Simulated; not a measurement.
SiGeO4 on the sites of tetragonal HfO2 (relaxed group P-4m2) (no longer in that coordination) was relaxed with 3 functionals, cell and atoms free, the symmetry of the start kept (meshes: PBE 8×8×6, r2SCAN 8×8×4, PBEsol 8×8×4). No spin polarisation and no zero-point or thermal motion; the cell was built from a prototype and may be hypothetical.

The PBEsol result:
```cif
data_structure
_symmetry_space_group_name_H-M 'P-4m2'
_symmetry_Int_Tables_number 115
_cell_length_a 2.9045
_cell_length_b 2.9045
_cell_length_c 8.3995
_cell_angle_alpha 90.000
_cell_angle_beta 90.000
_cell_angle_gamma 90.000
_cell_volume 70.86
loop_
_atom_site_label
_atom_site_type_symbol
_atom_site_symmetry_multiplicity
_atom_site_Wyckoff_symbol
_atom_site_fract_x
_atom_site_fract_y
_atom_site_fract_z
_atom_site_occupancy
Ge1 Ge 1 c 0.50000 0.50000 0.50000 1
Si1 Si 1 a 0.00000 0.00000 0.00000 1
O1 O 2 g 0.50000 0.00000 0.61957 1
O2 O 2 g 0.00000 0.50000 0.90381 1
```

It is tetragonal, P-4m2 (No. 115); conventional cell a = 2.905 Å, c = 8.400 Å, 11.81 Å³ an atom. Around Ge lie 4 O at 1.77 Å; around Si lie 4 O at 1.66 Å; around O lie 2 Ge at 1.77 Å; around O lie 2 Si at 1.66 Å.

**Question.** Order the functionals by the relaxed volume, smallest first.
A. PBEsol
B. r2SCAN
C. PBE

**Answer.** B (11.36 Å³/atom), A (11.81 Å³/atom), C (13.40 Å³/atom).

**Question.** What lattice does PBE give?

**Answer.** a = 2.921 Å, c = 9.423 Å; the volume differs by +13.4 % from PBEsol's. Around Ge lie 4 O at 1.78 Å; around Si lie 4 O at 1.67 Å; around O lie 2 Ge at 1.78 Å (further sites aren't listed).

**Question.** What lattice does r2SCAN give?

**Answer.** a = 2.912 Å, c = 8.039 Å; the volume differs by -3.8 % from PBEsol's. Ge has 4 O at 1.75 Å; Si has 4 O at 1.66 Å; O has 2 Ge at 1.75 Å (further sites aren't listed).

Wall time of the runs with 6 atoms in the input: PBE band structure, 4 s; PBEsol relaxation, 33 s; r2SCAN relaxation, 41 s; PBE relaxation, 2.1 min. They ran on 4 threads of Arm Neoverse V1. Launch command: `dft run input.yaml --threads 4 --pin off --max-ram 6451MiB --backend cpu --events-out ev --progress --plain --runs-dir out`. Each time covers all that its run computed. The hosts were shared, so the times are rough. The program was a development build.
